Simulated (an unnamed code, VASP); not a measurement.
Two plane-wave programs on SrTe

```
CELL_PARAMETERS angstrom
0.00000 3.78815 3.78815
3.78815 0.00000 3.78815
3.78815 3.78815 0.00000
ATOMIC_POSITIONS crystal
Sr 0.00000 0.00000 0.00000
Te 0.25000 0.25000 0.25000
```

Change from the starting cell: hydrostatic strain +1.7%.

Alike in both runs: task single point; functional r2SCAN; k mesh 6 × 6 × 6; no spin polarisation.

|  | VASP | unnamed code |
| --- | --- | --- |
| version | VASP 6.6.1 | unnamed code |
| potentials or method | VASP PAW PBE potentials, release 64 (Sr_sv, Te) | plane waves, PAW |
| plane-wave cutoff (eV) | 520 | 500 |
| occupations | gaussian, width 0.01 eV | fixed |
| valence electrons in the cell | 16 | 26 |

|  | VASP | unnamed code | unnamed code less VASP |
| --- | --- | --- | --- |
| gap on the k mesh at the Fermi level (eV) | 3.11 | 3.10 | -0.004 |
| pressure (GPa) | -1.0 | -1.1 | -0.05 |

The two sets of potentials don't hold the same shells in valence.

Caveats: the PAW data sets were made with another functional, which shifts forces and pressure a little (VASP); spin-orbit coupling is left out, which moves the levels of the heavy elements. A k mesh can miss the band edges.
